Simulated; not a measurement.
Level of theory: DFT PBE, scalar-relativistic, plane waves, PAW. All cells share a 420 eV cutoff and Γ-centred k meshes spaced at most about 0.3 Å⁻¹ (about 0.25 or finer for metals, 2π included). No spin polarisation.

Temperature and zero-point effects are left out.

Two forms of BaZr2O3 were relaxed alike.

A.

```cif
data_structure
_symmetry_space_group_name_H-M 'P-3m1'
_symmetry_Int_Tables_number 164
_cell_length_a 3.3859
_cell_length_b 3.3859
_cell_length_c 8.7048
_cell_angle_alpha 90.000
_cell_angle_beta 90.000
_cell_angle_gamma 120.000
_cell_volume 86.42
loop_
_atom_site_label
_atom_site_type_symbol
_atom_site_symmetry_multiplicity
_atom_site_Wyckoff_symbol
_atom_site_fract_x
_atom_site_fract_y
_atom_site_fract_z
_atom_site_occupancy
Ba1 Ba 1 a 0.00000 0.00000 0.00000 1
Zr1 Zr 2 d 0.33333 0.66667 0.35977 1
O1 O 1 b 0.00000 0.00000 0.50000 1
O2 O 2 d 0.66667 0.33333 0.22676 1
```

B.

```cif
data_structure
_symmetry_space_group_name_H-M 'I4mm'
_symmetry_Int_Tables_number 107
_cell_length_a 4.0988
_cell_length_b 4.0988
_cell_length_c 12.6874
_cell_angle_alpha 90.000
_cell_angle_beta 90.000
_cell_angle_gamma 90.000
_cell_volume 213.15
loop_
_atom_site_label
_atom_site_type_symbol
_atom_site_symmetry_multiplicity
_atom_site_Wyckoff_symbol
_atom_site_fract_x
_atom_site_fract_y
_atom_site_fract_z
_atom_site_occupancy
Ba1 Ba 2 a 0.00000 0.00000 0.01054 1
Zr1 Zr 2 a 0.50000 0.50000 0.21630 1
Zr2 Zr 2 a 0.00000 0.00000 0.30568 1
O1 O 2 a 0.00000 0.00000 0.45920 1
O2 O 4 b 0.50000 0.00000 0.18664 1
```

Question: Which is lower in energy, and by how much?

Answer: B is lower, by 50 meV/atom. A has Ba and Zr ordered on rock salt sites, space group P-3m1 (No. 164), 14.4 Å³/atom and no gap on its mesh; B has space group I4mm (No. 107), 17.8 Å³/atom and no gap. Counting O atoms around Ba and Zr (those within 1.25 times the shortest such distance or 1.15 times the sum of covalent radii; a plus sign parts nearer from farther groups; a slash parts the counts of unlike sites), A has Ba 6, Zr 6 and B has Ba 8, Zr 4/1+4. The lower one is the more open, so pressure narrows the difference. In A, Ba has 6 O at 2.78 Å, 6 Ba at 3.39 Å and 6 Zr at 3.69 Å; around Zr lie 6 O at 2.27–2.30 Å, 3 Zr at 3.13 Å, 6 Zr at 3.39 Å, 1 O at 3.60 Å and 3 Ba at 3.69 Å; O on a site of symmetry -3m has 6 Zr at 2.30 Å; 1 more site not described. In B, Ba is surrounded by 8 O at 2.97–3.03 Å and 10 Zr at 3.73–3.90 Å; Zr on its first site has 4 O at 2.08 Å, 4 Zr at 3.11 Å, 1 O at 3.26 Å and 5 Ba at 3.73–3.90 Å; O on a site of symmetry 4mm is surrounded by 1 Zr at 1.95 Å and 4 Ba at 2.97 Å; 2 more sites not described. Both come from invented guesses. The lowest form computed isn't among them: it has space group Cmcm (No. 63), 17.9 Å³/atom and lies 78 meV/atom below the best shown.

Cells relaxed within their symmetry can be saddle points. Some candidate types were left out of the draw beforehand, so a known form may be missing.

The preference for B probably reflects the size mismatch between Ba and Zr. In A both cations share the in-plane period of a close-packed rock salt stacking, which forces Ba ions to within 3.39 Å of each other, far closer than in BaO. B relieves this crowding at the cost of density. Its Ba–O contacts are long and weak, but Zr gains fewer, shorter bonds to oxygen, at 1.95 and 2.08 Å against 2.27–2.30 Å in A.

Charge balance gives Zr an average formal oxidation state of +2, so 4d electrons remain, in keeping with the absence of a gap in both forms. The Zr–Zr distances of 3.13 Å in A and 3.11 Å in B are close to those in the metal and suggest some 4d–4d bonding in each, so this is unlikely to decide the order.

With the Cmcm form lower still, B is not the ground state, and nothing here tests any of these forms against separation into BaZrO3 and metallic Zr, which has the same overall composition.
